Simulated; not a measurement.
# In in Co(0001), 2x2: scattering by a point defect

How strong a scatterer is In in Co(0001), 2x2, and does relaxation matter?

Calculated with an electronic-structure code; plane-wave DFT, PBE, PAW files, collinear spin; ballistic transport by layer matching (Landauer), zero bias; PAW set soft_1, in the first sound run; inputs show where later runs differ.

## 1. The starting structure

The cell holds 64 atoms: 63 Co and 1 In. Cell: a = 5.011 Å, b = 5.011 Å, c = 32.714 Å, α = 90.0°, β = 90.0°, γ = 120.0°. It derives from Co. Regions: lead, 40 atoms (40 Co); scattering region, 24 atoms (23 Co and 1 In). The structure is stacked along c, and the current runs across the ab planes.

## 2. Transmission at ideal sites

The defect sits in one plane of the supercell, all atoms on ideal sites; the layers about the cell's end are the lead. The mesh across the current, 12×12, is finer than the density's, because channels open and close sharply across the zone. Energies from -0.1 to 0.1 eV in steps of 0.05 eV are too few for the program's thermal sum, so it prints no conductance; for a metal the transmission near the Fermi level serves, at a fraction of the cost.

Contents of input.yaml:

```yaml
crystal:
  lattice:
    - [5.0108, 0.0, 0.0]
    - [-2.5054, 4.3394800933, 0.0]
    - [0.0, 0.0, 32.7144]
  atoms:
    - { symbol: Co, position: [0.1666666667, 0.3333333333, 0.03125], spin: 2.0 }
    - { symbol: Co, position: [0.1666666667, 0.8333333333, 0.03125], spin: 2.0 }
    - { symbol: Co, position: [0.6666666667, 0.3333333333, 0.03125], spin: 2.0 }
    - { symbol: Co, position: [0.6666666667, 0.8333333333, 0.03125], spin: 2.0 }
    - { symbol: Co, position: [0.3333333333, 0.1666666667, 0.09375], spin: 2.0 }
    - { symbol: Co, position: [0.3333333333, 0.6666666667, 0.09375], spin: 2.0 }
    - { symbol: Co, position: [0.8333333333, 0.1666666667, 0.09375], spin: 2.0 }
    - { symbol: Co, position: [0.8333333333, 0.6666666667, 0.09375], spin: 2.0 }
    - { symbol: Co, position: [0.1666666667, 0.3333333333, 0.15625], spin: 2.0 }
    - { symbol: Co, position: [0.1666666667, 0.8333333333, 0.15625], spin: 2.0 }
    - { symbol: Co, position: [0.6666666667, 0.3333333333, 0.15625], spin: 2.0 }
    - { symbol: Co, position: [0.6666666667, 0.8333333333, 0.15625], spin: 2.0 }
    - { symbol: Co, position: [0.3333333333, 0.1666666667, 0.21875], spin: 2.0 }
    - { symbol: Co, position: [0.3333333333, 0.6666666667, 0.21875], spin: 2.0 }
    - { symbol: Co, position: [0.8333333333, 0.1666666667, 0.21875], spin: 2.0 }
    - { symbol: Co, position: [0.8333333333, 0.6666666667, 0.21875], spin: 2.0 }
    - { symbol: Co, position: [0.1666666667, 0.3333333333, 0.28125], spin: 2.0 }
    - { symbol: Co, position: [0.1666666667, 0.8333333333, 0.28125], spin: 2.0 }
    - { symbol: Co, position: [0.6666666667, 0.3333333333, 0.28125], spin: 2.0 }
    - { symbol: Co, position: [0.6666666667, 0.8333333333, 0.28125], spin: 2.0 }
    - { symbol: Co, position: [0.3333333333, 0.1666666667, 0.34375], spin: 2.0 }
    - { symbol: Co, position: [0.3333333333, 0.6666666667, 0.34375], spin: 2.0 }
    - { symbol: Co, position: [0.8333333333, 0.1666666667, 0.34375], spin: 2.0 }
    - { symbol: Co, position: [0.8333333333, 0.6666666667, 0.34375], spin: 2.0 }
    - { symbol: Co, position: [0.1666666667, 0.3333333333, 0.40625], spin: 2.0 }
    - { symbol: Co, position: [0.1666666667, 0.8333333333, 0.40625], spin: 2.0 }
    - { symbol: Co, position: [0.6666666667, 0.3333333333, 0.40625], spin: 2.0 }
    - { symbol: Co, position: [0.6666666667, 0.8333333333, 0.40625], spin: 2.0 }
    - { symbol: Co, position: [0.3333333333, 0.1666666667, 0.46875], spin: 2.0 }
    - { symbol: Co, position: [0.3333333333, 0.6666666667, 0.46875], spin: 2.0 }
    - { symbol: Co, position: [0.8333333333, 0.1666666667, 0.46875], spin: 2.0 }
    - { symbol: Co, position: [0.8333333333, 0.6666666667, 0.46875], spin: 2.0 }
    - { symbol: In, position: [0.1666666667, 0.3333333333, 0.53125] }
    - { symbol: Co, position: [0.1666666667, 0.8333333333, 0.53125], spin: 2.0 }
    - { symbol: Co, position: [0.6666666667, 0.3333333333, 0.53125], spin: 2.0 }
    - { symbol: Co, position: [0.6666666667, 0.8333333333, 0.53125], spin: 2.0 }
    - { symbol: Co, position: [0.3333333333, 0.1666666667, 0.59375], spin: 2.0 }
    - { symbol: Co, position: [0.3333333333, 0.6666666667, 0.59375], spin: 2.0 }
    - { symbol: Co, position: [0.8333333333, 0.1666666667, 0.59375], spin: 2.0 }
    - { symbol: Co, position: [0.8333333333, 0.6666666667, 0.59375], spin: 2.0 }
    - { symbol: Co, position: [0.1666666667, 0.3333333333, 0.65625], spin: 2.0 }
    - { symbol: Co, position: [0.1666666667, 0.8333333333, 0.65625], spin: 2.0 }
    - { symbol: Co, position: [0.6666666667, 0.3333333333, 0.65625], spin: 2.0 }
    - { symbol: Co, position: [0.6666666667, 0.8333333333, 0.65625], spin: 2.0 }
    - { symbol: Co, position: [0.3333333333, 0.1666666667, 0.71875], spin: 2.0 }
    - { symbol: Co, position: [0.3333333333, 0.6666666667, 0.71875], spin: 2.0 }
    - { symbol: Co, position: [0.8333333333, 0.1666666667, 0.71875], spin: 2.0 }
    - { symbol: Co, position: [0.8333333333, 0.6666666667, 0.71875], spin: 2.0 }
    - { symbol: Co, position: [0.1666666667, 0.3333333333, 0.78125], spin: 2.0 }
    - { symbol: Co, position: [0.1666666667, 0.8333333333, 0.78125], spin: 2.0 }
    - { symbol: Co, position: [0.6666666667, 0.3333333333, 0.78125], spin: 2.0 }
    - { symbol: Co, position: [0.6666666667, 0.8333333333, 0.78125], spin: 2.0 }
    - { symbol: Co, position: [0.3333333333, 0.1666666667, 0.84375], spin: 2.0 }
    - { symbol: Co, position: [0.3333333333, 0.6666666667, 0.84375], spin: 2.0 }
    - { symbol: Co, position: [0.8333333333, 0.1666666667, 0.84375], spin: 2.0 }
    - { symbol: Co, position: [0.8333333333, 0.6666666667, 0.84375], spin: 2.0 }
    - { symbol: Co, position: [0.1666666667, 0.3333333333, 0.90625], spin: 2.0 }
    - { symbol: Co, position: [0.1666666667, 0.8333333333, 0.90625], spin: 2.0 }
    - { symbol: Co, position: [0.6666666667, 0.3333333333, 0.90625], spin: 2.0 }
    - { symbol: Co, position: [0.6666666667, 0.8333333333, 0.90625], spin: 2.0 }
    - { symbol: Co, position: [0.3333333333, 0.1666666667, 0.96875], spin: 2.0 }
    - { symbol: Co, position: [0.3333333333, 0.6666666667, 0.96875], spin: 2.0 }
    - { symbol: Co, position: [0.8333333333, 0.1666666667, 0.96875], spin: 2.0 }
    - { symbol: Co, position: [0.8333333333, 0.6666666667, 0.96875], spin: 2.0 }
magnetization:
  spin_polarized: true
kpoints:
  mp_grid: { grid: [5, 5, 1] }
hamiltonian:
  xc: pbe
  pseudopotentials: { kind: paw, paw: { folder: soft_1 } }
scf:
  occupations: { method: fermi_dirac, width: 0.1 }
output:
  transmission: { leads: [[0, 8]], kmesh: [12, 12], e_range: [-0.1, 0.1], de: 0.05 }
  write_potential: true
  write_density: true
  volumetric_format: npy
  elf: true
```

Launch:

```bash
dft run input.yaml --threads 4 --pin off --max-ram 15360MiB --backend cpu --events-out ev --progress --plain --runs-dir out
```

Numbers of over 12 decimals in the logs are rounded to 6 here.

Output:

```text
Engine: dft, aarch64-unknown-linux-gnu
Pseudopotentials: kind: paw
Pseudopotential: Co, paw, valence charge 17, recommended cutoff 420 eV (normal), soft_1/Co.paw
Pseudopotential: In, paw, valence charge 13, recommended cutoff 420 eV (normal), soft_1/In.paw
Functional definition: PBE
  parameter kappa = 0.804
  parameter beta = 0.066725
  exchange = pbe_x(kappa = kappa, mu = beta*pi^2/3)
  correlation = pbe_c(beta = beta)
Crystal: 64 atoms, lattice volume = 711.351 Å³
Basis set: ecut = 420 eV, 14011 PW (Γ)
Bands: 726, of which v1, the nominal top of the filled ones, is band 542 counted from 1 (541 counted from 0)
Symmetry: 12 space group operations
Space group: P-6m2 (ITA 187), of the structure as read, at distance tolerance 8.9e-5 Å
Magnetic group: BNS 187.209 (UNI 1439), of the structure as read, at distance tolerance 8.9e-5 Å
k-points: 5 of 25 (time reversal used)
Non-local potential: Co, projectors of the file, l = 0: 3, l = 1: 2, l = 2: 3, l = 3: 1
Non-local potential: In, projectors of the file, l = 0: 2, l = 1: 2, l = 2: 2, l = 3: 1
PAW form: soft (Blöchl's): semilocal exchange-correlation on the pseudo side does not see the compensation charge
PAW one-centre angular grid: Co, 590 points (default); XC on 64 Gauss nodes
PAW one-centre angular grid: In, 590 points (default); XC on 64 Gauss nodes
Initial density: superposition of atomic densities (chi_scale 0.1, normalization cell)
Starting moments: Σ|m| = 126 μB on 63 of 64 sites
Initial wavefunctions: pseudopotential atomic-orbital guess
Functional: x = pbe(κ = 0.804, μ = 0.219515), c = pbe(β = 0.066725)
SCF iter   1: F=—  HF=-328522.686553 eV  |F-HF|=—  |Δ(HF+E_count)|=         —  Δρ=5.89e-2 (↑4.24e-2 ↓5.89e-2)  dr2=4.92e1  dr2_m=1.67e0  M=109.092 μB ∫|m|=113.898 μB  β_m=0.30  ethr=3.10e-3  ⟨swp⟩=4.9  Hψ=25637  notcnv=0  defer=240
Mixer restart at iter 1: flushing history
preconditioner: auto → Kerker (q_TF=auto, 2.927 Å⁻¹)  [metal: Δε(μ)=0.006 eV  Ē_g=8.587 eV  σ=0.100 eV  W_gap=0.01  n_scr=312 (ndim 8)  ℏωp=33.5 eV  f_vac=0.000  D(μ)=59.21/eV (n_scr^D=694)]
spin=Collinear: Kerker preconditioning applied to the charge; magnetization (m = ρ↑ − ρ↓) channel mixes plain (no charge-response kernel on spin).
SCF iter   2: F=—  HF=-328503.214507 eV  |F-HF|=—  |Δ(HF+E_count)|=    1.95e1  Δρ=1.94e-2 (↑1.91e-2 ↓1.94e-2)  dr2=3.50e0  dr2_m=1.37e0  M=108.899 μB ∫|m|=115.054 μB  β_m=0.32  ethr=3.10e-3  ⟨swp⟩=2.7  Hψ=11453  notcnv=0  defer=993
SCF iter   3: F=—  HF=-328517.346547 eV  |F-HF|=—  |Δ(HF+E_count)|=    1.41e1  Δρ=2.00e-2 (↑2.00e-2 ↓1.45e-2)  dr2=2.84e0  dr2_m=6.75e-1  M=106.942 μB ∫|m|=114.295 μB  β_m=0.61  ethr=3.23e-4  ⟨swp⟩=2.0  Hψ=11550  notcnv=0  defer=992
SCF iter   4: F=—  HF=-328542.030097 eV  |F-HF|=—  |Δ(HF+E_count)|=    2.47e1  Δρ=1.73e-2 (↑1.73e-2 ↓1.47e-2)  dr2=4.40e0  dr2_m=7.03e-2  M=104.087 μB ∫|m|=113.546 μB  β_m=0.83  ethr=2.62e-4  ⟨swp⟩=2.7  Hψ=11396  notcnv=0  defer=992
SCF iter   5: F=—  HF=-328544.961487 eV  |F-HF|=—  |Δ(HF+E_count)|=    2.93e0  Δρ=3.90e-3 (↑3.70e-3 ↓3.90e-3)  dr2=7.32e-1  dr2_m=6.95e-3  M=103.382 μB ∫|m|=113.466 μB  β_m=0.84  ethr=2.62e-4  ⟨swp⟩=2.3  Hψ=11679  notcnv=0  defer=1017
SCF iter   6: F=—  HF=-328544.944423 eV  |F-HF|=—  |Δ(HF+E_count)|=   1.71e-2  Δρ=3.09e-3 (↑3.09e-3 ↓3.01e-3)  dr2=2.85e-1  dr2_m=5.12e-3  M=103.426 μB ∫|m|=113.543 μB  β_m=0.78  ethr=6.75e-5  ⟨swp⟩=2.0  Hψ=10876  notcnv=0  defer=1034
SCF iter   7: F=—  HF=-328544.938099 eV  |F-HF|=—  |Δ(HF+E_count)|=         —  Δρ=1.35e-3 (↑8.60e-4 ↓1.35e-3)  dr2=1.71e-1  dr2_m=1.50e-3  M=103.375 μB ∫|m|=113.612 μB  β_m=0.78  ethr=2.63e-5  ⟨swp⟩=2.0  Hψ=11961  notcnv=0  defer=1017
SCF iter   8: F=—  HF=-328544.938283 eV  |F-HF|=—  |Δ(HF+E_count)|=   1.84e-4  Δρ=1.24e-3 (↑7.45e-4 ↓1.24e-3)  dr2=1.40e-1  dr2_m=5.10e-4  M=103.354 μB ∫|m|=113.669 μB  β_m=0.56  ethr=1.58e-5  ⟨swp⟩=1.0  Hψ=7696  notcnv=0  defer=1017
SCF iter   9: F=—  HF=-328544.933186 eV  |F-HF|=—  |Δ(HF+E_count)|=   5.10e-3  Δρ=2.78e-4 (↑2.78e-4 ↓2.67e-4)  dr2=1.09e-2  dr2_m=7.04e-5  M=103.341 μB ∫|m|=113.695 μB  β_m=0.50  ethr=1.29e-5  ⟨swp⟩=1.0  Hψ=7260  notcnv=0  defer=1024
[...]
SCF iter  11: F=—  HF=-328544.935109 eV  |F-HF|=—  |Δ(HF+E_count)|=   4.37e-4  Δρ=1.99e-4 (↑8.94e-5 ↓1.99e-4)  dr2=1.39e-3  dr2_m=7.50e-5  M=103.354 μB ∫|m|=113.679 μB  β_m=0.48  ethr=5.41e-8  ⟨swp⟩=2.0  Hψ=10160  notcnv=0  defer=1023
SCF iter  12: F=—  HF=-328544.935337 eV  |F-HF|=—  |Δ(HF+E_count)|=   2.28e-4  Δρ=1.34e-4 (↑2.73e-5 ↓1.34e-4)  dr2=1.41e-3  dr2_m=2.97e-5  M=103.357 μB ∫|m|=113.678 μB  β_m=0.54  ethr=5.41e-8  ⟨swp⟩=1.5  Hψ=7432  notcnv=0  defer=1023
SCF iter  13: F=—  HF=-328544.935333 eV  |F-HF|=—  |Δ(HF+E_count)|=   4.02e-6  Δρ=4.35e-5 (↑2.30e-5 ↓4.35e-5)  dr2=1.91e-5  dr2_m=3.41e-6  M=103.358 μB ∫|m|=113.681 μB  β_m=0.65  ethr=5.41e-8  ⟨swp⟩=1.0  Hψ=7260  notcnv=0  defer=1023
SCF iter  14: F=—  HF=-328544.935369 eV  |F-HF|=—  |Δ(HF+E_count)|=   3.61e-5  Δρ=2.49e-5 (↑1.30e-5 ↓2.49e-5)  dr2=7.35e-6  dr2_m=6.77e-7  M=103.360 μB ∫|m|=113.680 μB  β_m=0.67  ethr=1.76e-9  ⟨swp⟩=2.0  Hψ=11152  notcnv=0  defer=1023
SCF iter  15: F=—  HF=-328544.935374 eV  |F-HF|=—  |Δ(HF+E_count)|=   5.68e-6  Δρ=2.12e-5 (↑1.46e-5 ↓2.12e-5)  dr2=1.30e-5  dr2_m=1.90e-7  M=103.361 μB ∫|m|=113.680 μB  β_m=0.55  ethr=6.78e-10  ⟨swp⟩=2.0  Hψ=12407  notcnv=0  defer=1023
SCF iter  16: F=—  HF=-328544.935375 eV  |F-HF|=—  |Δ(HF+E_count)|=   7.42e-7  Δρ=6.35e-6 (↑2.45e-6 ↓6.35e-6)  dr2=1.41e-6  dr2_m=4.59e-8  M=103.361 μB ∫|m|=113.680 μB  β_m=0.70  ethr=6.78e-10  ⟨swp⟩=2.0  Hψ=12385  notcnv=0  defer=1023
SCF iter  17: F=—  HF=-328544.935375 eV  |F-HF|=—  |Δ(HF+E_count)|=   7.56e-8  Δρ=3.00e-6 (↑1.73e-6 ↓3.00e-6)  dr2=2.02e-7  dr2_m=4.48e-9  M=103.361 μB ∫|m|=113.679 μB  β_m=0.73  ethr=1.30e-10  ⟨swp⟩=1.0  Hψ=7260  notcnv=0  defer=1023
SCF iter  18: F=—  HF=-328544.935375 eV  |F-HF|=—  |Δ(HF+E_count)|=   1.79e-8  Δρ=2.47e-6 (↑1.25e-6 ↓2.47e-6)  dr2=1.35e-7  dr2_m=4.44e-9  M=103.361 μB ∫|m|=113.679 μB  β_m=0.60  ethr=1.86e-11  ⟨swp⟩=2.0  Hψ=11038  notcnv=0  defer=1023
SCF iter  19: F=—  HF=-328544.935375 eV  |F-HF|=—  |Δ(HF+E_count)|=   5.88e-9  Δρ=1.33e-6 (↑8.68e-7 ↓1.33e-6)  dr2=2.59e-8  dr2_m=1.09e-9  M=103.361 μB ∫|m|=113.679 μB  β_m=0.50  ethr=1.25e-11  ⟨swp⟩=2.0  Hψ=10161  notcnv=0  defer=1023
SCF iter  20: F=-328544.935375 eV  HF=-328544.935375 eV  |F-HF|=5.26e-8  |Δ(HF+E_count)|=   2.50e-9  Δρ=1.29e-6 (↑3.08e-7 ↓1.29e-6)  dr2=5.44e-8  dr2_m=1.80e-9  M=103.361 μB ∫|m|=113.679 μB  ethr=2.39e-12  ⟨swp⟩=8.1  Hψ=35149  notcnv=0
SCF 1 converged in 20 iterations: F = -328544.935375 eV  dr2 = 5.44e-8
  greatest PAW one-centre occupation: 1.001 electrons in one spin orbital (limit 2), on the Co atom at site 33 (counted from 0), in its partial waves of l = 1
transmission: 160 of 1596 steps passed
transmission: 320 of 1596 steps passed
[...]
transmission: 1596 of 1596 steps passed
some or all of what a close reads of its open shells is tried by no SCF: some or all of their fillings by name were not asked, since the model of its bands would take too long in so large a cell. Whether a lower state lies along it is not known (a run that goes on reads the state that it goes on from)
SCF converged after 20 iterations
Magnetization: 103.3612 μB (593.6806 up, 490.3194 down)
Absolute magnetization: 113.7971 μB (∫|ρ↑−ρ↓|, with the PAW one-centre terms)
Spin contamination: 1.8311 ħ² per cell (⟨S²⟩ above its minimum at these occupations)
Per-site moments (μB) at R_I (Å): [(1.740892, 1.033141), (1.741557, 1.033141), (1.741557, 1.033141), (1.741557, 1.033141), (1.741726, 1.033141), (1.741726, 1.033141), (1.741726, 1.033141), (1.741610, 1.033141), (1.741491, 1.033141), (1.742174, 1.033141), (1.742174, 1.033141), (1.742174, 1.033141), (1.741576, 1.033141), (1.741576, 1.033141), (1.741576, 1.033141), (1.742341, 1.033141), (1.740321, 1.033141), (1.741356,  [...]
Free energy (F): -328544.935375 eV
Harris-Foulkes:  -328544.935375 eV  (|F-HF|=5.26e-8)
Internal energy: -328542.997472 eV  (E = F + TS)
E sigma→0 (E₀):  -328543.966424 eV
Entropy (-TS):   -1.937903 eV (-30.280 meV/atom)
Fermi energy:    18.317010 eV
--- Per-component energies (eV) ---
  E_band       = -15669.130823
  E_kinetic    = 18586.591333
  E_local      = -170140.642911  (includes V_loc(G=0)·N_el)
  E_nonlocal   = 27691.597722
  E_hartree    = 75468.293529
  E_xc         = -5947.358713
  E_vxc        = -7559.881886  (∫ρ·V_xc dr)
  E_paw        = -103212.824227  (= ΣΔE_a)
  E_vpaw       = -35183.363431  (= ΣTr[D̂ρ^β])
  E_aug_tail   = -0.000810  (compensation charges beyond the density's cutoff)
  E_ewald      = -170988.653396
  E_smearing   = -1.937903  (= −TS)
  E_closure    = -0.000000  (closes the sum)
  Σ components = -328544.935375   (vs F -328544.935375, Δ=0.00e0)
--- Band table (eV; the first three rows and the last of 10) ---
  k-point 0 ↑: bands = [... 538 lower, 17.6206, 17.6229, 17.6244, 17.6244, 17.6277, 17.6277, 17.6302, 17.6347, ... 180 higher]
  k-point 1 ↑: bands = [... 538 lower, 17.4652, 17.4693, 17.4697, 17.4705, 17.4746, 17.4750, 17.4825, 17.4835, ... 180 higher]
  k-point 2 ↑: bands = [... 538 lower, 17.1880, 17.1898, 17.2022, 17.2193, 17.2272, 17.2530, 17.2543, 17.2891, ... 180 higher]
  k-point 4 ↓: bands = [... 538 lower, 19.0672, 19.0729, 19.1145, 19.1309, 19.1335, 19.1463, 19.1475, 19.1566, ... 180 higher]
--- Transmission ---
  basis      : 199 plane waves across, 42 finite elements along
  points     : 19, standing for a mesh of 12 x 12
  energies   : 5 from -0.100000 to 0.100000 eV about the Fermi level, 0.050000 eV apart; the leads are filled to 0.000000 eV, and channels, transmission and decay are at 0.000000 eV
  crystal 0  : Co8, at the sites [0, 8], period 4.0893 Å, over 30.67 Å; its Hamiltonian steps by up to 0.6 meV
    offset         : up to 0.0000 Å between an atom of the period and one for which it stands
    channels       : 2.333333e0 up, 5.006944e0 down
    conductance    : none, the energies end too early or step too widely for 300 K: set another output.transmission.e_range or a lower de, or, where they end at an eighth of basis.ecutwfc, a higher one
    slowest decay  : 0.1125 /Å at (0.0000, 0.0000)
  junction   : crystal 0 to crystal 0, 1.35 to 29.97 Å
    transmission   : 2.125457e0 up, 2.548336e0 down
    conductance    : none, the energies end too early or step too widely for 300 K: set another output.transmission.e_range or a lower de, or, where they end at an eighth of basis.ecutwfc, a higher one
```

Run time: 24 min. Hardware: 4 threads of Arm Neoverse V1, shared host; peak memory 6.7 GiB.

Reading the cycles: dr2 is the Hartree energy of the density residual (eV), the measure of convergence; HF is the Harris–Foulkes estimate of the energy, which meets the free energy F at convergence.

This step gave:

```
free energy                  : -328544.9354 eV
energy at zero smearing      : -328543.9664 eV
Fermi energy                 : 18.32 eV
magnetization                : 103.4 μB
absolute magnetization       : 113.8 μB
cell area                    : 21.74 Å²
transmission, spin up        : 2.125
transmission, spin down      : 2.548
open channels, spin up       : 2.333
open channels, spin down     : 5.007
step of the lead's potential : 0.6 meV
```

Per spin. Table of transmission, zone mean by energy, zero at the Fermi level:

```csv
energy (eV),T up,T down
-0.1000,2.10,3.03
-0.0500,2.12,2.87
0.0000,2.13,2.55
0.0500,2.11,2.53
0.1000,2.05,2.66
```

Per spin. Open channels, zone mean against energy, zero at the Fermi level:

```csv
energy (eV),lead up,lead down
-0.1000,2.33,5.24
-0.0500,2.33,5.17
0.0000,2.33,5.01
0.0500,2.29,5.22
0.1000,2.29,5.34
```

Transmission over k1 and k2. At 0.0000 eV from the Fermi level, spin up.

Values, 12 rows by 12 columns:
```
1.93 1.94 1.92 2.81 2.81 1.92 1.94 1.93 2.57 2.95 2.95 2.57
2.65 1.92 1.94 1.90 2.86 1.90 1.94 1.92 2.65 2.95 2.96 2.95
2.94 2.81 1.90 1.92 1.77 1.77 1.92 1.90 2.81 2.94 2.95 2.95
2.65 2.81 2.86 1.77 1.94 0.75 1.94 1.77 2.86 2.81 2.65 2.57
1.93 1.92 1.90 1.77 0.75 0.35 0.35 0.75 1.77 1.90 1.92 1.93
1.94 1.94 1.94 1.92 1.94 0.35 0.00 0.35 1.94 1.92 1.94 1.94
1.93 1.93 1.92 1.90 1.77 0.75 0.35 0.35 0.75 1.77 1.90 1.92
2.65 2.57 2.65 2.81 2.86 1.77 1.94 0.75 1.94 1.77 2.86 2.81
2.94 2.95 2.95 2.94 2.81 1.90 1.92 1.77 1.77 1.92 1.90 2.81
2.65 2.95 2.96 2.95 2.65 1.92 1.94 1.90 2.86 1.90 1.94 1.92
1.93 2.57 2.95 2.95 2.57 1.93 1.94 1.92 2.81 2.81 1.92 1.94
1.94 1.93 2.65 2.94 2.65 1.93 1.94 1.93 2.65 2.94 2.65 1.93
```
Columns: k1 (b1) from -0.5 to 0.417; rows upwards: k2 (b2) from -0.5 to 0.417.

Open channels over k1 and k2. At 0.0000 eV from the Fermi level, spin up.

Values, 12 rows by 12 columns:
```
2.00 2.00 2.00 3.00 3.00 2.00 2.00 2.00 3.00 3.00 3.00 3.00
3.00 2.00 2.00 2.00 3.00 2.00 2.00 2.00 3.00 3.00 3.00 3.00
3.00 3.00 2.00 2.00 2.00 2.00 2.00 2.00 3.00 3.00 3.00 3.00
3.00 3.00 3.00 2.00 3.00 1.00 3.00 2.00 3.00 3.00 3.00 3.00
2.00 2.00 2.00 2.00 1.00 1.00 1.00 1.00 2.00 2.00 2.00 2.00
2.00 2.00 2.00 2.00 3.00 1.00 0.00 1.00 3.00 2.00 2.00 2.00
2.00 2.00 2.00 2.00 2.00 1.00 1.00 1.00 1.00 2.00 2.00 2.00
3.00 3.00 3.00 3.00 3.00 2.00 3.00 1.00 3.00 2.00 3.00 3.00
3.00 3.00 3.00 3.00 3.00 2.00 2.00 2.00 2.00 2.00 2.00 3.00
3.00 3.00 3.00 3.00 3.00 2.00 2.00 2.00 3.00 2.00 2.00 2.00
2.00 3.00 3.00 3.00 3.00 2.00 2.00 2.00 3.00 3.00 2.00 2.00
2.00 2.00 3.00 3.00 3.00 2.00 2.00 2.00 3.00 3.00 3.00 2.00
```
Columns: k1 (b1) from -0.5 to 0.417; rows upwards: k2 (b2) from -0.5 to 0.417.

Transmission over k1 and k2. At 0.0000 eV from the Fermi level, spin down.

Ten even steps from '_' (1.84) to '@' (7.90):
```
________________..____..
____..______..______::__
________________________
________--::--________..
________::@@@@::________
____..__--@@@@@@--__..__
__________::@@@@::______
__..________--::--______
________________________
____::______..______..__
__..____..______________
________________________
```
Columns: k1 (b1) from -0.5 to 0.417; rows upwards: k2 (b2) from -0.5 to 0.417.

(Continued in part 2 of 4.)

[Logs are printed without paths, hosts, clocks, repeated set-up lines and the standing remarks that a program may print on its own settings, such as how far it seeks lower states.]

[Hosts, paths, dates, database ids (printed as entryN), source tags and the programs' standing remarks are cut or masked in the printed files.]
